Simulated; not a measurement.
Computed with DFT PBE, scalar-relativistic, plane waves, PAW. All cells share a 420 eV cutoff and Γ-centred k meshes spaced about 0.3 Å⁻¹ or finer (0.25 for metals, 2π included). Collinear spin where magnetic atoms keep a moment.

Relaxed structures of ScTiSe₃, with energies over the first row. Coordination counts Se atoms around Sc and Ti (those within 1.25 times the shortest such distance or 1.15 times the sum of covalent radii).

```csv
#,form,sites,V (Å³/atom),coordination,ΔE (meV/atom),moments
1,R32,Sc 3b; Ti 3a; Se 9d,26.9,"Sc 6, Ti 3",0,ferromagnetic moments up to 0.8 μB
2,P4mm,"Sc 1a; Ti 1b; Se 2c, 1a",27.7,"Sc 5, Ti 4",37,ferromagnetic moments up to 0.9 μB
```

A further structure, relaxed alike (ferromagnetic moments up to 0.6 μB):

```yaml
crystal:
  lattice:
    - [4.69078, 0.00000, 0.00000]
    - [0.00000, 4.69078, 0.00000]
    - [0.00000, 0.00000, 6.22559]
  atoms:
    - { symbol: Sc, position: [0.50000, 0.50000, 0.62575] }
    - { symbol: Ti, position: [0.00000, 0.00000, 0.24231] }
    - { symbol: Se, position: [0.50000, 0.00000, 0.40913] }
    - { symbol: Se, position: [0.00000, 0.50000, 0.40913] }
    - { symbol: Se, position: [0.00000, 0.00000, 0.86176] }
```

Q: Where does it fall in the ranking, and at what energy?

A: It is the lowest, 76 meV/atom below row 1, with space group P4mm (No. 99) and 27.4 Å³/atom. Counting Se atoms around Sc and Ti, this cell has Sc 4, Ti 5 and row 1 has Sc 6, Ti 3. Sc is surrounded by 4 Se at 2.71 Å; around Ti lie 1 Se at 2.37 Å and 4 Se at 2.57 Å; Se on a site of symmetry 2mm is surrounded by 2 Ti at 2.57 Å and 2 Sc at 2.71 Å; Se on a site of symmetry 4mm has 1 Ti at 2.37 Å.

No dispersion correction is applied, so the spacing and binding between layers, chains or molecules are poorly described (P4mm at 27.7 Å³/atom), and this can change margins and order among such cells. Another magnetic order may lie lower. Cells relaxed within their symmetry can be saddle points. Some candidate types were left out of the draw beforehand, so a known form may be missing.

Timing: 3 of the runs behind this (PBE cell relaxation; inputs of 5 atoms) took 7 to 16 min of wall time each, on one thread of Intel Xeon at 2.5 GHz (Skylake/Cascade Lake). Launch command: `dft run input.yaml --threads 1 --pin off --max-ram 2560MiB --backend cpu --events-out ev --progress --plain --runs-dir out`. The hosts were shared with other jobs. The program was a development build.
